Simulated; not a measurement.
Single points with r2SCAN, PAW, spin-restricted, at the geometries given.

**Question.** Rank them by the largest positive Bader charge, smallest first.
A.
BeH2 (500 eV, 14×14×14 mesh on the cell that ran, as a rule the primitive one, fermi-dirac 0.1019 eV)
```
Be H
1.0
     0.00000    2.03645    2.03645
     2.03645    0.00000    2.03645
     2.03645    2.03645    0.00000
Be H
1 2
Direct
  0.00000 0.00000 0.00000
  0.25000 0.25000 0.25000
  0.75000 0.75000 0.75000
```
B.
Li3SBr (500 eV, 6×6×6 mesh on the cell that ran, as a rule the primitive one, fermi-dirac 0.1 eV)
```
Li Br S
1.0
     4.32093    0.00000    0.00000
     0.00000    4.32093    0.00000
     0.00000    0.00000    4.32093
Li Br S
3 1 1
Cartesian
  2.1605 0.0000 0.0000
  0.0000 2.1605 0.0000
  0.0000 0.0000 2.1605
  2.1605 2.1605 2.1605
  0.0000 0.0000 0.0000
```
C.
PtCl2 (500 eV, 11×11×11 mesh on the cell that ran, as a rule the primitive one, fermi-dirac 0.0952 eV)
```
Pt Cl
1.0
     1.05634   -3.51763    0.00000
     0.00000    1.91742   -3.13258
     6.38504    0.00000    0.00000
Pt Cl
1 2
Direct
  0.00000 0.00000 0.00000
  0.50000 0.75000 0.75000
  0.50000 0.25000 0.25000
```

**Answer.** C (+0.69 e), B (+0.88 e), A (+1.70 e).

Origins: BeH2, a known structure type with other elements, at an estimated volume; Li3SBr, a known structure type with other elements, at an estimated volume; PtCl2, a known structure type with other elements, at an estimated volume. Caveats for one or more cells: many states at the Fermi level without spin polarisation, so a magnetic state may lie lower; the Fermi level lies in a narrow band between gaps, which spin or distortion may split.

Time and hardware: 3 timed runs behind this (inputs of 3 to 5 atoms) needed 14 to 33 s of wall time each, on one thread (processor not recorded). The program was a development build.
